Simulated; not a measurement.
**Calculated 87Sr NMR of the central transition for Sr3Ti2O7**

Cell: an entry of the Crystallography Open Database (COD), ions relaxed with PBE at fixed cell.

Space group I4/mmm (No. 139); a = 3.8990, c = 20.4000 Å.

```csv
site,Wyckoff,site symmetry,x,y,z
Sr1,2b,4/mmm,0.0000,0.0000,0.5000
Sr2,4e,4mm,0.0000,0.0000,0.3153
Ti,4e,4mm,0.0000,0.0000,0.0978
O6,2a,4/mmm,0.0000,0.0000,0.0000
O7,4e,4mm,0.0000,0.0000,0.1942
O9,8g,2mm.,0.0000,0.5000,0.0963
```

One atom of each set is listed; the run and its k-mesh use a cell of 12 atoms with edges of 10.57, 10.57, 10.57 Å.

Level of theory: DFT, PBEsol, plane waves and PAW, scalar-relativistic, 420 eV cutoff, Γ-centred 11×11×11 k-points, Fermi–Dirac smearing 0.02 eV.

87Sr has I = 9/2 and Q = 305.0 mb (Pyykkö 2018); at 35.2 T its Larmor frequency is ν₀ = 65.2 MHz. Only the quadrupole interaction is simulated: positions count from each site's isotropic chemical shift, and shift anisotropy, dipolar and J coupling are left out.

The Sr sites: Sr1 (1 atom; 12 O at 2.76–2.77 Å); Sr2 (2 atoms; 9 O at 2.47–2.76 Å).

Fitted components of the simulated spectrum:

```json
{"component": "A", "|C_Q| (MHz)": "10.1", "η": "0.00"}
{"component": "B", "|C_Q| (MHz)": "33.4", "η": "0.00"}
```

Task: Which site most likely gives which component?

Result: By the calculation, A is Sr1, B is Sr2. An axis of threefold or higher order runs through Sr1 and Sr2, so V_zz lies along it and η is zero. Like point charges on the first shell alone (each adding as 1/d³) would give the same order.

Without spin–orbit coupling (the program notes it for Sr) the gradients can shift by some per cent, and by up to a factor of two, as the program warns.

Hardware: 4 threads of Arm Neoverse V1 (aarch64; 8 cores open to the job, memory cap 8.0 GiB, no GPU), a shared host with a load of 0.7 a core. Wall time 31 s, CPU time 2 min, peak memory 1.1 GiB.
